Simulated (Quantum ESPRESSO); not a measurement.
# Grüneisen parameters and expansion of ZnSe (F-43m), part 4 of 9

Which modes of ZnSe drive its thermal expansion?

Quantum ESPRESSO 7.5; DFT PBE, scalar-relativistic, plane waves, GBRV ultrasoft pseudopotentials.

So far. Step 3 (Finding the static equilibrium): After the last step pw.x solved the final cell once more on a basis chosen for it, which moves the energy without moving the atoms. Step 4 (Ground state at this cell): On a basis chosen for the relaxed cell the pressure is -0.050 GPa, small enough for phonons.

### 5. Born charges and dielectric tensor

In a polar crystal the Born charges and ε∞ give the long-range dipole term that a finite supercell misses. They are those of this k-mesh and were not tested on a denser one; where the gap is small they converge slowly, and the LO modes with them.

File ph.in:

```
phonons
&inputph
   prefix = 'x'
   outdir = './tmp'
   fildyn = 'x.dyn'
   tr2_ph = 1.0d-18
   epsil = .true.
/
0.000000000 0.000000000 0.000000000
```

File scf.in:

```
&control
   calculation = 'scf'
   prefix = 'x'
   outdir = './tmp'
   pseudo_dir = './pseudo'
   tprnfor = .true.
   tstress = .true.
/
&system
   ibrav = 0
   nat = 2
   ntyp = 2
   ecutwfc = 45.0
   ecutrho = 270.0
   occupations = 'fixed'
   nbnd = 15
/
&electrons
   conv_thr = 1.0d-12
   mixing_beta = 0.7
   electron_maxstep = 100
/
ATOMIC_SPECIES
 Zn     65.3800  Zn.upf
 Se     78.9710  Se.upf
CELL_PARAMETERS angstrom
     0.000000000    2.864537993    2.864537993
     2.864537993    0.000000000    2.864537993
     2.864537993    2.864537993    0.000000000
ATOMIC_POSITIONS crystal
 Zn     0.000000000   0.000000000   0.000000000
 Se     0.250000000   0.250000000   0.250000000
K_POINTS automatic
 8 8 8 0 0 0
```

Command:

```console
> OMP_NUM_THREADS=1 mpirun -n 8 ph.x -nk 8 -in ph.in > ph.out
```

The log of the run:

```text
[banner, memory and clock lines left out]
Program PHONON v.7.5

     ./tmp/x.save/

     IMPORTANT: XC functional enforced from input :
     Exchange-correlation= PBE
                           (   1   4   3   4   0   0   0)
     Any further DFT definition will be discarded
     Please, verify this is what you really want

     G-vector sticks info

     Reading collected, re-writing distributed wavefunctions in ./tmp/

     Number and degeneracy of irreps per q-point
       N         xq(1)         xq(2)         xq(3)   N irreps
       1   0.000000000   0.000000000   0.000000000       2
        3   3

     Calculation of q =    0.0000000   0.0000000   0.0000000

     phonons

     bravais-lattice index     =            0
     lattice parameter (alat)  =       7.6554  a.u.
     unit-cell volume          =     317.2418 (a.u.)^3
     number of atoms/cell      =            2
     number of atomic types    =            2
     kinetic-energy cut-off    =      45.0000  Ry
     charge density cut-off    =     270.0000  Ry
     convergence threshold     =      1.0E-18
     beta                      =       0.7000
     number of iterations used =            4
     Exchange-correlation= PBE
                           (   1   4   3   4   0   0   0)

     celldm(1)=    7.65541  celldm(2)=    0.00000  celldm(3)=    0.00000
     celldm(4)=    0.00000  celldm(5)=    0.00000  celldm(6)=    0.00000

     crystal axes: (cart. coord. in units of alat)
               a(1) = (  0.0000  0.7071  0.7071 )
               a(2) = (  0.7071  0.0000  0.7071 )
               a(3) = (  0.7071  0.7071  0.0000 )

     reciprocal axes: (cart. coord. in units 2 pi/alat)
               b(1) = ( -0.7071  0.7071  0.7071 )
               b(2) = (  0.7071 -0.7071  0.7071 )
               b(3) = (  0.7071  0.7071 -0.7071 )

     Atoms inside the unit cell:

     Cartesian axes

     site n.  atom      mass           positions (alat units)
        1  Zn     65.3800   tau(    1) = (    0.00000    0.00000    0.00000  )
        2  Se     78.9710   tau(    2) = (    0.35355    0.35355    0.35355  )

     Computing dynamical matrix for
                    q = (   0.0000000   0.0000000   0.0000000 )

     25 Sym.Ops. (with q -> -q+G )

     G cutoff =  400.8122  (  23589 G-vectors)     FFT grid: ( 45, 45, 45)
     G cutoff =  267.2081  (  12939 G-vectors)  smooth grid: ( 36, 36, 36)
     number of k points=    29
                       cart. coord. in units 2pi/alat
        k(    1) = (   0.0000000   0.0000000   0.0000000), wk =   0.0039062
        k(    2) = (   0.0883883   0.0883883  -0.0883883), wk =   0.0312500
        k(    3) = (   0.1767767   0.1767767  -0.1767767), wk =   0.0312500
        k(    4) = (   0.2651650   0.2651650  -0.2651650), wk =   0.0312500
        k(    5) = (  -0.3535534  -0.3535534   0.3535534), wk =   0.0156250
        k(    6) = (   0.1767767   0.0000000   0.0000000), wk =   0.0234375
        k(    7) = (   0.2651650   0.0883883  -0.0883883), wk =   0.0937500
        k(    8) = (   0.3535534   0.1767767  -0.1767767), wk =   0.0937500
        k(    9) = (  -0.2651650  -0.4419417   0.4419417), wk =   0.0937500
        k(   10) = (  -0.1767767  -0.3535534   0.3535534), wk =   0.0937500
        k(   11) = (  -0.0883883  -0.2651650   0.2651650), wk =   0.0937500
        k(   12) = (   0.0000000  -0.1767767   0.1767767), wk =   0.0468750
        k(   13) = (   0.3535534   0.0000000   0.0000000), wk =   0.0234375
        k(   14) = (   0.4419417   0.0883883  -0.0883883), wk =   0.0937500
        k(   15) = (  -0.1767767  -0.5303301   0.5303301), wk =   0.0937500
        k(   16) = (  -0.0883883  -0.4419417   0.4419417), wk =   0.0937500
[...]
k(   22) = (   0.3535534   0.1767767   0.0000000), wk =   0.0937500
        k(   23) = (  -0.2651650  -0.4419417   0.6187184), wk =   0.1875000
        k(   24) = (  -0.1767767  -0.3535534   0.5303301), wk =   0.0937500
        k(   25) = (  -0.1767767  -0.5303301   0.7071068), wk =   0.0937500
        k(   26) = (  -0.0883883  -0.4419417   0.6187184), wk =   0.1875000
        k(   27) = (   0.0000000  -0.3535534   0.5303301), wk =   0.0937500
        k(   28) = (  -0.7071068   0.1767767  -0.0000000), wk =   0.0468750
        k(   29) = (  -0.7071068   0.3535534   0.0000000), wk =   0.0234375

     PseudoPot. # 1 for Zn read from file:
     ./pseudo/Zn.upf
     Pseudo is Ultrasoft, Zval = 20.0
     Using radial grid of  943 points,  6 beta functions with:
                l(1) =   0
                l(2) =   0
                l(3) =   1
                l(4) =   1
                l(5) =   2
                l(6) =   2
     Q(r) pseudized with  8 coefficients,  rinner =    1.100   1.100   1.100
                                                       1.100   1.100

     PseudoPot. # 2 for Se read from file:
     ./pseudo/Se.upf
     Pseudo is Ultrasoft + core correction, Zval =  6.0
     Using radial grid of  877 points,  6 beta functions with:
                l(1) =   0
                l(2) =   0
                l(3) =   1
                l(4) =   1
                l(5) =   2
                l(6) =   2
     Q(r) pseudized with  8 coefficients,  rinner =    1.300   1.300   1.300
                                                       1.300   1.300

     Mode symmetry, T_d (-43m)  point group:

     Electric field:
     Dielectric constant
     Born effective charges as d Force / d E

     Atomic displacements:
     There are    2 irreducible representations

     Representation     1      3 modes -  To be done

     Representation     2      3 modes -  To be done

     Alpha used in Ewald sum =   2.6000

     Electric Fields Calculation

      thresh= 1.000E-02 alpha_mix =  0.700 |ddv_scf|^2 =  1.262E-07

      thresh= 3.553E-05 alpha_mix =  0.700 |ddv_scf|^2 =  1.051E-08

      thresh= 1.025E-05 alpha_mix =  0.700 |ddv_scf|^2 =  6.915E-10

      thresh= 2.630E-06 alpha_mix =  0.700 |ddv_scf|^2 =  4.964E-12

      thresh= 2.228E-07 alpha_mix =  0.700 |ddv_scf|^2 =  1.405E-13

      thresh= 3.748E-08 alpha_mix =  0.700 |ddv_scf|^2 =  2.493E-15

      thresh= 4.993E-09 alpha_mix =  0.700 |ddv_scf|^2 =  1.790E-16

      thresh= 1.338E-09 alpha_mix =  0.700 |ddv_scf|^2 =  1.099E-18

      thresh= 1.049E-10 alpha_mix =  0.700 |ddv_scf|^2 =  5.063E-20

     End of electric fields calculation

          Dielectric constant in cartesian axis

          (       8.229662516      -0.000000000      -0.000000000 )
          (      -0.000000000       8.229662516      -0.000000000 )
          (      -0.000000000      -0.000000000       8.229662516 )

          Effective charges (d Force / dE) in cartesian axis without acoustic sum rule applied (asr)

           atom    1  Zn    Mean Z*:        2.11395
      Ex  (        2.11395       -0.00000        0.00000 )
      Ey  (       -0.00000        2.11395       -0.00000 )
      Ez  (        0.00000       -0.00000        2.11395 )
           atom    2  Se    Mean Z*:       -2.16042
      Ex  (       -2.16042       -0.00000       -0.00000 )
      Ey  (       -0.00000       -2.16042       -0.00000 )
      Ez  (        0.00000        0.00000       -2.16042 )

          Effective charges Sum: Mean:       -0.04647
             -0.04647       -0.00000        0.00000
             -0.00000       -0.04647       -0.00000
              0.00000       -0.00000       -0.04647

          Effective charges (d Force / dE) in cartesian axis with asr applied:
           atom    1  Zn    Mean Z*:        2.13719
      E*x (        2.13719       -0.00000        0.00000 )
      E*y (        0.00000        2.13719       -0.00000 )
      E*z (        0.00000       -0.00000        2.13719 )
           atom    2  Se    Mean Z*:       -2.13719
      E*x (       -2.13719        0.00000       -0.00000 )
      E*y (       -0.00000       -2.13719        0.00000 )
      E*z (       -0.00000        0.00000       -2.13719 )

     Representation #   1 modes #   1   2   3

     Self-consistent Calculation

      thresh= 1.000E-02 alpha_mix =  0.700 |ddv_scf|^2 =  5.782E-08

      thresh= 2.405E-05 alpha_mix =  0.700 |ddv_scf|^2 =  3.175E-09

      thresh= 5.634E-06 alpha_mix =  0.700 |ddv_scf|^2 =  2.253E-10

      thresh= 1.501E-06 alpha_mix =  0.700 |ddv_scf|^2 =  1.040E-12

      thresh= 1.020E-07 alpha_mix =  0.700 |ddv_scf|^2 =  1.970E-14

      thresh= 1.404E-08 alpha_mix =  0.700 |ddv_scf|^2 =  7.327E-16

      thresh= 2.707E-09 alpha_mix =  0.700 |ddv_scf|^2 =  2.489E-17

      thresh= 4.989E-10 alpha_mix =  0.700 |ddv_scf|^2 =  4.136E-19

     End of self-consistent calculation

     Convergence has been achieved

     Representation #   2 modes #   4   5   6

     Self-consistent Calculation

      thresh= 1.000E-02 alpha_mix =  0.700 |ddv_scf|^2 =  6.563E-06

      thresh= 2.562E-04 alpha_mix =  0.700 |ddv_scf|^2 =  6.840E-08

      thresh= 2.615E-05 alpha_mix =  0.700 |ddv_scf|^2 =  3.067E-09

      thresh= 5.538E-06 alpha_mix =  0.700 |ddv_scf|^2 =  8.570E-11

      thresh= 9.257E-07 alpha_mix =  0.700 |ddv_scf|^2 =  5.633E-12

      thresh= 2.373E-07 alpha_mix =  0.700 |ddv_scf|^2 =  3.428E-14

      thresh= 1.852E-08 alpha_mix =  0.700 |ddv_scf|^2 =  3.395E-15

      thresh= 5.826E-09 alpha_mix =  0.700 |ddv_scf|^2 =  1.536E-17

      thresh= 3.919E-10 alpha_mix =  0.700 |ddv_scf|^2 =  2.960E-19

     End of self-consistent calculation

     Convergence has been achieved

     Number of q in the star =    1
     List of q in the star:
          1   0.000000000   0.000000000   0.000000000

          Dielectric constant in cartesian axis

          (       8.229662516      -0.000000000      -0.000000000 )
          (      -0.000000000       8.229662516      -0.000000000 )
          (      -0.000000000      -0.000000000       8.229662516 )

          Effective charges (d Force / dE) in cartesian axis without acoustic sum rule applied (asr)

           atom    1  Zn    Mean Z*:        2.11395
      Ex  (        2.11395       -0.00000        0.00000 )
      Ey  (       -0.00000        2.11395       -0.00000 )
      Ez  (        0.00000       -0.00000        2.11395 )
           atom    2  Se    Mean Z*:       -2.16042
      Ex  (       -2.16042       -0.00000       -0.00000 )
      Ey  (       -0.00000       -2.16042       -0.00000 )
      Ez  (        0.00000        0.00000       -2.16042 )

          Effective charges Sum: Mean:       -0.04647
             -0.04647       -0.00000        0.00000
             -0.00000       -0.04647       -0.00000
              0.00000       -0.00000       -0.04647

          Effective charges (d Force / dE) in cartesian axis with asr applied:
           atom    1  Zn    Mean Z*:        2.13719
      E*x (        2.13719       -0.00000        0.00000 )
      E*y (        0.00000        2.13719       -0.00000 )
      E*z (        0.00000       -0.00000        2.13719 )
           atom    2  Se    Mean Z*:       -2.13719
      E*x (       -2.13719        0.00000       -0.00000 )
      E*y (       -0.00000       -2.13719        0.00000 )
      E*z (       -0.00000        0.00000       -2.13719 )

     Diagonalizing the dynamical matrix

     q = (    0.000000000   0.000000000   0.000000000 )

 **************************************************************************
     freq (    1) =      -0.060177 [THz] =      -2.007274 [cm-1]
     freq (    2) =      -0.060177 [THz] =      -2.007274 [cm-1]
     freq (    3) =      -0.060177 [THz] =      -2.007274 [cm-1]
     freq (    4) =       5.870952 [THz] =     195.833876 [cm-1]
     freq (    5) =       5.870952 [THz] =     195.833876 [cm-1]
     freq (    6) =       5.870952 [THz] =     195.833876 [cm-1]
 **************************************************************************

     Mode symmetry, T_d (-43m)  point group:

     freq (   1-   3) =         -2.0  [cm-1]   --> T_2  G_15 P_4   I+R
     freq (   4-   6) =        195.8  [cm-1]   --> T_2  G_15 P_4   I+R
```

Wall time 3.3 min (8 MPI ranks of Arm Neoverse N1, shared host); 26 min of CPU time.

Numbers from this step:

- Γ frequencies: -2.01, -2.01, -2.01, 195.8, 195.8, 195.8 cm⁻¹ (negative: imaginary)
- Γ symmetry: T_2 G_15 P_4 I+R, T_2 G_15 P_4 I+R, T_2 G_15 P_4 I+R, T_2 G_15 P_4 I+R, T_2 G_15 P_4 I+R, T_2 G_15 P_4 I+R

ε∞:

```
8.23 0.00 0.00
0.00 8.23 0.00
0.00 0.00 8.23
```

Born charge (rows field, columns displacement), before the sum rule (e), principal values of the symmetric part by kind of site:

| atom | atoms with these values | low | middle | high | mean |
| --- | --- | --- | --- | --- | --- |
| Zn1 | 1 | 2.11 | 2.11 | 2.11 | 2.11 |
| Se2 | 1 | -2.16 | -2.16 | -2.16 | -2.16 |

In full for Zn1:

```
2.11 0.00 0.00
0.00 2.11 0.00
0.00 0.00 2.11
```

The Born charges sum to zero within 0.046 e; the rest is removed before use. Acoustic frequencies in this log differ from zero by the error of the sum rule, which ph.x does not impose.

[end of part 4 of 9]

[Logs are printed without paths, hosts, clocks, repeated set-up lines and the standing remarks that a program may print on its own settings, such as how far it seeks lower states.]

[Hosts, paths, dates, database ids (printed as entryN), source tags and the programs' standing remarks are cut or masked in the printed files.]

[A step with changed settings may run another functional than the one named; its input shows which.]

[Of the runs on displaced cells, only some may be shown.]
